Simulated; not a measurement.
## A series in volume scale on NbAs

Results calculated with an electronic-structure code, not measured. Periodic Kohn-Sham DFT of a crystal at fixed atoms, scaled to volume_scale times the given cell; pressure positive in compression, energy less spherical unpolarised free atoms, largest_vzz the field gradient of largest size among the nuclei.

The cell before it is scaled or strained (space group Fm-3m, No. 225):
```
NbAs
1.0
      0.0000     2.6376     2.6376
      2.6376     0.0000     2.6376
      2.6376     2.6376     0.0000
Nb As
1 1
Direct
  0.00000 0.00000 0.00000
  0.50000 0.50000 0.50000
```

Settings of every row: method frozen-core PAW; functional PBE; relativity scalar; k mesh 11x11x11; filling fermi-dirac; smearing width 0.05 eV; wave cutoff 420 eV; paw set soft_2.

Atom start moment: 0 on all atoms.

Limits: the cell comes from a prototype or a list of computed structures and needn't be the stable phase.

```csv
row,volume scale,V (Å³/atom),pressure (GPa)
1,0.9405,17.258,10.089
2,0.98,17.983,3.034
3,1,18.35,-0.002
4,1.02,18.717,?
5,1.06,19.451,-7.357
```

Question: what pressure should row 4 give?

Worked fit of pressure. Take u = (V_r/V)^(2/3) − 1 with V_r = 18.166 Å³ an atom, which is twice the finite (Eulerian) strain; such expansions in the strain, on which the Birch-Murnaghan equation of state is built, carry the rest volume and the bulk modulus. The shown rows have u = 0.03477, 0.00677, -0.0067, -0.04454. Least squares give pressure = 1.4802 + 226.01 × u + 619.96 × u² GPa; a straight line predicts inner rows, each left out in turn, worse (root mean square 0.63 against 0.0093 GPa). The rows lie off it by 0.001, -0.005, 0.004, -0.001 (root mean square 0.0033 GPa). The pressure vanishes at u = -0.0067, or V = 18.35 Å³ an atom, and there the bulk modulus at fixed shape and fractions is B = −V dP/dV = (2/3)(1 + u) dP/du = 144 GPa. The withheld row has u = -0.01972, so the fit gives 1.4802 + 226.01 × (-0.01972) + 619.96 × (-0.01972)² = -2.736 GPa.

The calculation gave -2.725 GPa. The fit lies 0.011 GPa (0.063 % of the column's range) below it; its largest miss of a shown row is 0.005 GPa.

Cost: 5 timed runs behind this (inputs of 2 atoms) took 7.4 to 27 s of wall time each (median 8 s), on one thread of Arm Neoverse N1. Launch command: `dft run input.yaml --threads 1 --pin off --max-ram 2048MiB --backend cpu --events-out ev --progress --plain --runs-dir out`. The hosts were shared, and the program was a development build.
